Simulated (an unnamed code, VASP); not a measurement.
# Fe in VASP and in the unnamed code

Contents of INCAR:

```
PREC     = Accurate       # precision mode
ENCUT    = 520            # plane-wave cutoff, eV
EDIFF    = 1E-6           # SCF threshold, eV
ISMEAR   = -1             # smearing method
SIGMA    = 0.1            # smearing width, eV
LREAL    = F              # projectors in reciprocal space
LASPH    = T              # aspherical terms in the spheres
NELM     = 60             # most SCF steps
ALGO     = Normal         # electronic algorithm
ISIF     = 2              # what is computed and relaxed
LWAVE    = F              # write WAVECAR
LCHARG   = F              # write CHGCAR
GGA      = PS             # functional
NBANDS   = 15             # bands
```

Contents of KPOINTS:

```
regular mesh
0
Gamma
  17 17 9
```

POSCAR

```
Fe
1.0
    2.4619652523      0.0000000000      0.0000000000
   -1.2309826262      2.1321244517      0.0000000000
    0.0000000000      0.0000000000      3.8934084372
Fe
2
Direct
    0.3333333333      0.6666666667      0.2500000000
    0.6666666667      0.3333333333      0.7500000000
```

Input for the unnamed code:

```yaml
crystal:
  lattice:
    - [2.4619652523, 0.0, 0.0]
    - [-1.2309826262, 2.1321244517, 0.0]
    - [0.0, 0.0, 3.8934084372]
  atoms:
    - { symbol: Fe, position: [0.3333333333, 0.6666666667, 0.25] }
    - { symbol: Fe, position: [0.6666666667, 0.3333333333, 0.75] }
hamiltonian:
  xc: pbesol
  pseudopotentials:
    kind: paw
    paw:
      Fe: "pseudopotentials/Fe.paw"
basis:
  ecutwfc: 420
  fft_grid_basis: typed
kpoints:
  mp_grid: { grid: [17, 17, 9], shift: [0, 0, 0] }
magnetization:
  spin_polarized: false
scf:
  occupations: { method: fermi_dirac, width: 0.1 }
  lower_state_search: "off"
output:
  stress: true
```

Alike in both runs: task single point; functional PBEsol; k mesh 17 × 17 × 9; occupations fermi-dirac, width 0.1 eV; no spin polarisation.

|  | VASP | unnamed code |
| --- | --- | --- |
| version | VASP 6.6.1 | unnamed code |
| potentials or method | VASP PAW PBE potentials, release 64 (Fe) | plane waves (420 eV) with PAW, scalar-relativistic |
| plane-wave cutoff (eV) | 520 | 420 |
| valence electrons in the cell | 16 | 32 |

The unnamed code gave:

```
pressure (GPa)                                  : -11.5
largest component of the traceless stress (GPa) : 0.17
```

Question: What did VASP give for the same quantities?

Answer: Pressure (GPa): -11.9; largest component of the traceless stress (GPa): 0.28.

The two sets of potentials don't hold the same shells in valence. The unnamed code warned: «pseudo_functional_mismatch».

Caveats: the PAW data sets were made with another functional, which shifts forces and pressure a little (VASP); the run has no spin polarisation. Spin polarisation is off, so any magnetic state and its effect on volume and gap are missing.
